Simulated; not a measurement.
# Calculated with an electronic-structure code: ScBr, single run

Input:

```yaml
crystal:
  lattice:
    - [-0.00343187, 3.25502423, 3.25905509]
    - [3.22726723, 0.01085938, 3.24476384]
    - [3.22928568, 3.24275244, 0.00883992]
  atoms:
    - { symbol: Sc, position: [0.993675, 0.006207, 0.94323] }
    - { symbol: Br, position: [0.505733, 0.492683, 0.468261] }
kpoints:
  mp_grid: { grid: [5, 5, 5], shift: [0.0, 0.5, 0.0] }
magnetization:
  spin_polarized: false
scf:
  occupations: { method: fermi_dirac }
hamiltonian:
  pseudopotentials: { kind: paw }
  xc: r2scan
basis:
  ecutwfc: 500
  xc_grid: 4
output:
  forces: true
  stress: true
  eigenvalues: true
  write_density: true
  write_potential: true
  elf: true
  volumetric_format: npy
```

Run with:

```bash
dft run input.yaml --threads 1 --pin off --max-ram 2560MiB --backend cpu --events-out ev --progress --plain --runs-dir out
```

Origin of the cell: a known structure type with other elements, at an estimated volume, so it need not be a known compound.

The smearing width isn't typed, so it takes its default of 0.1 eV.

Output (shortened):

```
SCF iter   1: F=—  HF=-4933.791125 eV  Δρ=6.48e-3  dr2=3.17e-2  dr2_τ=4.10e-3
SCF iter   2: F=—  HF=-4933.807130 eV  Δρ=3.33e-3  dr2=5.11e-3  dr2_τ=6.32e-4
SCF iter   3: F=—  HF=-4933.808604 eV  Δρ=2.01e-3  dr2=1.95e-3  dr2_τ=9.45e-5
SCF iter   4: F=—  HF=-4933.809630 eV  Δρ=2.27e-4  dr2=3.51e-5  dr2_τ=1.98e-6
SCF iter   5: F=—  HF=-4933.809670 eV  Δρ=6.64e-5  dr2=4.80e-6  dr2_τ=2.24e-7
SCF iter   6: F=—  HF=-4933.809672 eV  Δρ=1.99e-5  dr2=4.98e-7  dr2_τ=1.10e-8
SCF iter   7: F=-4933.809672 eV  HF=-4933.809672 eV  Δρ=6.66e-6  dr2=5.20e-8  dr2_τ=1.18e-9
SCF 2 converged in 2 iterations: F = -4933.809760 eV  dr2 = 8.92e-8
SCF converged after 9 iterations (7 of them on 13 bands)
Free energy (F): -4933.809760 eV
Harris-Foulkes:  -4933.809760 eV  (|F-HF|=7.80e-8)
Internal energy: -4933.677800 eV  (E = F + TS)
E sigma→0 (E₀):  -4933.743780 eV
Entropy (-TS):   -0.131960 eV (-65.980 meV/atom)
Fermi energy:    6.646380 eV
--- Per-component energies (eV) ---
  E_band       = -247.419977
  E_kinetic    = 390.061418
  E_local      = -1265.935339  (includes V_loc(G=0)·N_el)
  E_nonlocal   = 155.894910
  E_hartree    = 421.949015
  E_xc         = -347.543141
  E_vxc        = -251.769736  (∫ρ·V_xc dr)
  E_paw        = -3235.877895  (= ΣΔE_a)
  E_vpaw       = -134.798165  (= ΣTr[D̂ρ^β])
  E_aug_tail   = 0.000005  (compensation charges beyond the density's cutoff)
  E_vtau       = 15.227733  (kinetic-family band-sum trace: ∫τ·v_τ [+ j·A + Jᵃ·Aᵃ] dr)
  E_ewald      = -1051.830088
  E_core_change = -0.396686  (= ΣΔE_core)
  E_smearing   = -0.131960  (= −TS)
  Σ components = -4933.809760   (vs F -4933.809760, Δ=0.00e0)
--- Forces (eV/Å), atoms counted from 1 ---
  atom   1  Sc    -0.028483    -0.075137    -0.001127
  atom   2  Br     0.028483     0.075085     0.001131
  max |Σ_I F_I| component: 5.26e-5 eV/Å
--- Stress (GPa, compression-positive) ---
       -8.064583      -0.048618       0.031693
       -0.048619      -7.900746       0.027824
        0.031692       0.027826      -7.966280
  P = ⅓ Tr σ = -7.9772 GPa (-79.772 kbar)
```

Caveats: the k mesh is coarse if the cell is a metal.

It ran for 18 s on 1 thread of AMD EPYC 9R14 (Zen 4), with other jobs on the host, peak memory 0.64 GiB, from the program's own first density.
